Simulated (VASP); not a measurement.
# Ga2PN: relaxation of cell and atoms with r2SCAN

Ga2PN:

```
Ga N P
1.0
     0.00000   -2.48966   -2.48966
    -2.48966    0.00000   -2.48966
     2.48966    2.48966   -4.97931
Ga N P
2 1 1
Direct
  0.50000 0.50000 0.50000
  0.00000 0.00000 0.00000
  0.87500 0.87500 0.37500
  0.37500 0.37500 0.87500
```

The cell comes from a database or a generator and needn't be the stable form of this composition.

```yaml
Program: VASP 6.6.1
Task: relaxation of cell and atoms
Functional: r2SCAN
Potentials_or_basis: VASP PAW PBE potentials, release 64 (Ga_d, N, P)
Cutoff: 600 eV
k_mesh: 8 × 8 × 8
Occupations: gaussian, width 0.02 eV
Spin: no spin polarisation
Further_INCAR_settings: ALGO = Normal; EDIFF = 1e-06; IBRION = 2; EDIFFG = -0.005; NSW = 40; ISIF = 3
```

| Property | Result |
| --- | --- |
| Relaxed volume | 15.65 Å³/atom |
| Relaxed cell | a = 3.525 Å, b = 3.525 Å, c = 6.165 Å, α = 73.39°, β = 73.39°, γ = 60.00° |
| Space group after relaxing (to 0.05 Å) | R3m (No. 160) |
| Energy gained by relaxing | 196.0 meV/atom |
| Ionic steps | 17 |
| Pressure after relaxing | 0.0 GPa |
| Largest force after relaxing | 0.003 eV/Å |
| Band gap on the k mesh | none (metal or under the smearing width) |

Forces on the atoms (eV/Å):
```
Ga  -0.001 -0.001  0.001
Ga  -0.002 -0.002  0.002
N    0.001  0.001 -0.001
P    0.001  0.001 -0.001
```

The path:
```tsv
step	energy change (eV)	largest force (eV/Å)	pressure (GPa)	volume (Å³)
1	0.0000	4.0187	6.06	61.73
2	-0.6637	0.4211	-6.73	67.09
3	-0.6797	0.9329	-5.56	66.31
4	-0.7491	0.7665	2.15	61.86
5	-0.7687	0.3234	-0.49	63.19
6	-0.7821	0.1871	0.20	62.56
7	-0.7824	0.1686	0.32	62.48
8	-0.7839	0.0655	-0.10	62.64
9	-0.7840	0.0457	-0.02	62.61
10	-0.7840	0.0435	-0.02	62.62
11	-0.7841	0.0112	-0.01	62.61
12	-0.7841	0.0058	0.02	62.60
13	-0.7841	0.0067	0.01	62.60
14	-0.7841	0.0079	0.02	62.60
15	-0.7841	0.0059	0.00	62.60
16	-0.7841	0.0058	0.00	62.60
17	-0.7841	0.0032	-0.02	62.61
```

Final structure:
```
CELL_PARAMETERS angstrom
0.00000 -2.49229 -2.49229
-2.49229 0.00000 -2.49229
2.52899 2.52899 -5.02128
ATOMIC_POSITIONS crystal
Ga 0.51027 0.51027 0.46918
Ga 0.98784 0.98784 0.03647
N 0.87568 0.87568 0.37295
P 0.37620 0.37620 0.87139
```

Levels at points of the mesh, in eV from the Fermi level:
```csv
k point,band 16,band 17,band 18,band 19,band 20,band 21
"(0.00, 0.00, 0.00)",-1.59,-0.88,0.02,0.02,4.37,5.26
"(0.50, 0.00, 0.00)",-4.34,-3.94,-2.06,2.30,3.27,3.63
"(0.50, 0.50, 0.00)",-4.01,-2.25,-1.63,0.75,2.49,2.61
"(0.00, 0.00, 0.50)",-2.87,-0.16,-0.16,0.86,3.82,4.90
```

Wall time 28 min on 1 thread of Intel(R) Xeon(R) 6975P-C (Granite Rapids) (shared host), peak memory 0.29 GiB.

Caveat: the PAW data sets were made with another functional, which shifts forces and pressure a little.
